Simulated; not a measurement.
An input:

```yaml
crystal:
  lattice:
    - [3.6592312162, 0.0, 0.0]
    - [-1.8296156081, 3.1689871916, 0.0]
    - [0.0, 0.0, 5.7077605846]
  atoms:
    - { symbol: Tl, position: [0.3333333333, 0.6666666667, 0.25] }
    - { symbol: Tl, position: [0.6666666667, 0.3333333333, 0.75] }
hamiltonian:
  xc: revpbe
  pseudopotentials:
    kind: paw_fr
    paw:
      Tl: "pseudopotentials/Tl.paw"
basis:
  ecutwfc: 420
  fft_grid_basis: typed
kpoints:
  mp_grid: { grid: [10, 10, 6], shift: [0, 0, 0] }
magnetization:
  noncollinear: true
  spin_orbit: true
scf:
  occupations: { method: fermi_dirac, width: 0.1 }
```

Terminal output

```
Engine: dft, x86_64-unknown-linux-gnu
Pseudopotentials: kind: paw_fr
Pseudopotential: Tl, paw_fr, valence charge 13, recommended cutoff 420 eV (normal) 
Functional definition: revPBE
  parameter kappa = 1.245
  parameter beta = 0.06672455060314922
  exchange = pbe_x(kappa = kappa, mu = beta*pi^2/3)
  correlation = pbe_c(beta = beta)
non-collinear run that drives no moment, with spin-orbit: no starting moment large enough to seed its density (crystal.atoms[].spin), no starting occupations that ask for one, no magnetisation constraint and no magnetic field, so the semilocal B_xc is pinned to zero
Crystal: 2 atoms, lattice volume = 66.188 Å³
Basis set: ecut = 420 eV, 1279 PW (Γ)
Bands: 34, of which v1, the nominal top of the filled ones, is band 26 counted from 1 (25 counted from 0)
Symmetry: 24 space group operations + 24 with time reversal
Magnetic group: BNS 194.264 (UNI 1494), of the structure as read, at distance tolerance 4.0e-5 Å
k-points: 56 of 600
Projection manifold: j_resolved (fully-relativistic pseudo-atomic orbitals)
Non-local potential: Tl, projectors of the file, l = 0: 2, l = 1: 4, l = 2: 4, l = 3: 2
PAW form: soft (Blöchl's): semilocal exchange-correlation on the pseudo side does not see the compensation charge
PAW frozen core: Tl, regenerated for the run's functional, and the local potential with it (the file was generated under x = pbe(κ = 0.804, μ = 0.2195149727645171), c = pbe(β = 0.06672455060314922))
PAW one-centre angular grid: Tl, 590 points (default); XC on 64 Gauss nodes
Initial density: superposition of atomic densities (chi_scale 0.1, normalization cell)
Initial wavefunctions: pseudopotential atomic-orbital guess
Functional: x = revpbe(κ = 1.245, μ = 0.2195149727645171), c = pbe(β = 0.06672455060314922)
SCF iter   1: F=—  HF=-22981.184689 eV  |F-HF|=—  |Δ(HF+E_count)|=         —  Δρ=7.96e-3  dr2=6.33e-2  dr2_m=0.00e0 (ungated)  ethr=3.10e-3  |M|=0.00e0 ∫|m|=0.00e0 μB  |m|>n=0.0e0 m-floor=0.0e0 τ_xc=0.0e0  β_m=0.30  ⟨swp⟩=7.0  Hψ=4588  notcnv=0  defer=2
spin=Noncollinear: Kerker preconditioning applied to the charge; magnetization (m_x, m_y, m_z) channels mix plain (no charge-response kernel on spin).
SCF iter   2: F=—  HF=-22981.169518 eV  |F-HF|=—  |Δ(HF+E_count)|=   1.52e-2  Δρ=6.09e-3  dr2=3.67e-2  dr2_m=0.00e0 (ungated)  ethr=2.44e-4  |M|=0.00e0 ∫|m|=0.00e0 μB  |m|>n=0.0e0 m-floor=0.0e0 τ_xc=0.0e0  β_m=0.65  ⟨swp⟩=1.0  Hψ=1177  notcnv=0  defer=10
SCF iter   3: F=—  HF=-22981.160489 eV  |F-HF|=—  |Δ(HF+E_count)|=   9.03e-3  Δρ=1.73e-3  dr2=1.35e-3  dr2_m=0.00e0 (ungated)  ethr=1.41e-4  |M|=0.00e0 ∫|m|=0.00e0 μB  |m|>n=0.0e0 m-floor=0.0e0 τ_xc=0.0e0  β_m=0.82  ⟨swp⟩=2.0  Hψ=1592  notcnv=0  defer=10
SCF iter   4: F=—  HF=-22981.161042 eV  |F-HF|=—  |Δ(HF+E_count)|=   5.53e-4  Δρ=4.29e-4  dr2=2.05e-4  dr2_m=0.00e0 (ungated)  ethr=5.18e-6  |M|=0.00e0 ∫|m|=0.00e0 μB  |m|>n=0.0e0 m-floor=0.0e0 τ_xc=0.0e0  β_m=0.81  ⟨swp⟩=2.2  Hψ=1653  notcnv=0  defer=56
SCF iter   5: F=—  HF=-22981.161050 eV  |F-HF|=—  |Δ(HF+E_count)|=   7.87e-6  Δρ=1.52e-4  dr2=1.66e-5  dr2_m=0.00e0 (ungated)  ethr=7.89e-7  |M|=0.00e0 ∫|m|=0.00e0 μB  |m|>n=0.0e0 m-floor=0.0e0 τ_xc=0.0e0  β_m=0.90  ⟨swp⟩=2.6  Hψ=1632  notcnv=0  defer=56
SCF iter   6: F=—  HF=-22981.161065 eV  |F-HF|=—  |Δ(HF+E_count)|=   1.51e-5  Δρ=2.21e-5  dr2=3.57e-7  dr2_m=0.00e0 (ungated)  ethr=6.40e-8  |M|=0.00e0 ∫|m|=0.00e0 μB  |m|>n=0.0e0 m-floor=0.0e0 τ_xc=0.0e0  β_m=0.95  ⟨swp⟩=2.0  Hψ=1537  notcnv=0  defer=56
SCF iter   7: F=-22981.161065 eV  HF=-22981.161065 eV  |F-HF|=9.07e-9  |Δ(HF+E_count)|=   6.36e-7  Δρ=7.96e-6  dr2=5.83e-8  dr2_m=0.00e0 (ungated)  ethr=3.85e-10  |M|=0.00e0 ∫|m|=0.00e0 μB  |m|>n=0.0e0 m-floor=0.0e0 τ_xc=0.0e0  ⟨swp⟩=2.4  Hψ=1935  notcnv=0
SCF 1 converged in 7 iterations: F = -22981.161065 eV  dr2 = 5.83e-8
SCF converged after 7 iterations
Magnetization: |M| = 0.0000 μB,  M = (+0.0000, +0.0000, +0.0000) μB
Absolute magnetization: 0.0000 μB (∫|m|)
  site 0: m = (+0.0000, +0.0000, +0.0000) μB, |m| = 0.0000 μB  (R = 1.46 Å)
  site 1: m = (+0.0000, +0.0000, +0.0000) μB, |m| = 0.0000 μB  (R = 1.46 Å)
Free energy (F): -22981.161065 eV
Harris-Foulkes:  -22981.161065 eV  (|F-HF|=9.07e-9)
Internal energy: -22981.127726 eV  (E = F + TS)
E sigma→0 (E₀):  -22981.144396 eV
Entropy (-TS):   -0.033340 eV (-16.670 meV/atom)
Fermi energy:    8.457543 eV
--- Per-component energies (eV) ---
  E_band       = -28.472917
  E_kinetic    = 666.607169
  E_local      = -1917.136520  (includes V_loc(G=0)·N_el)
  E_nonlocal   = 632.203523
  E_hartree    = 708.479283
  E_xc         = -461.238412
  E_vxc        = -283.145901  (∫ρ·V_xc dr)
  E_paw        = -20421.664316  (= ΣΔE_a)
  E_vpaw       = -543.949555  (= ΣTr[D̂ρ^β])
  E_aug_tail   = 0.000067  (compensation charges beyond the density's cutoff)
  E_ewald      = -2188.510740
  E_core_change = 0.132219  (= ΣΔE_core)
  E_smearing   = -0.033340  (= −TS)
  E_closure    = 0.000000  (closes the sum)
  Σ components = -22981.161065   (vs F -22981.161065, Δ=0.00e0)
```

Cost: the run behind this (2 atoms in its input) took 13 s of wall time on one thread (processor not recorded). The program was a development build.
